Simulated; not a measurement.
Cu, A15: geometry optimisation

The calculation used DFT, revPBE, plane waves (420 eV) with PAW, scalar-relativistic. The PAW files were generated under PBE, with cores re-solved for the functional.

k-point mesh 6×6×6, Fermi-Dirac smearing 0.1 eV, no spin polarisation. Cell and atoms relax.

Starting structure:

```
CELL_PARAMETERS angstrom
4.55456 0.00000 0.00000
0.00000 4.55456 0.00000
0.00000 0.00000 4.55456
ATOMIC_POSITIONS crystal
Cu 0.00000 0.00000 0.00000
Cu 0.50000 0.50000 0.50000
Cu 0.25000 0.00000 0.50000
Cu 0.75000 0.00000 0.50000
Cu 0.50000 0.25000 0.00000
Cu 0.50000 0.75000 0.00000
Cu 0.00000 0.50000 0.25000
Cu 0.00000 0.50000 0.75000
```

Question: What cell does the relaxation end in?

Answer: Pm-3n with a = 4.655 Å; 12.61 Å³ per atom against 11.81 at the start (6.7 %).

Question: How much energy does the relaxation gain?

Answer: 21.6 meV per atom.

Path of the relaxation (the plane waves are chosen anew near the end, which can shift the energy a little):

| step | E − E(final) (meV/atom) | V (Å³/atom) | P (GPa) | max force (eV/Å) |
| --- | --- | --- | --- | --- |
| 0 | 21.55 | 11.810 | 9.26 | 0.000 |
| 1 | 5.51 | 12.202 | 4.30 | 0.000 |
| 2 | 0.56 | 12.563 | 0.48 | 0.000 |
| 3 | 0.52 | 12.613 | 0.00 | 0.000 |
| 4 | 0.01 | 12.613 | -0.06 | 0.000 |
| 5 | 0.00 | 12.607 | 0.00 | 0.000 |
| 6 | 0.00 | 12.607 | 0.00 | 0.000 |

Time and hardware: the revPBE relaxation behind this (8 atoms in its input) took 15 s on 4 threads of Arm Neoverse V2, with a peak memory of 0.56 GiB. Command: `dft run input.yaml --threads 4 --pin off --max-ram 8192MiB --backend cpu --events-out ev --progress --plain --runs-dir out`. The host was shared, and the program was a development build.
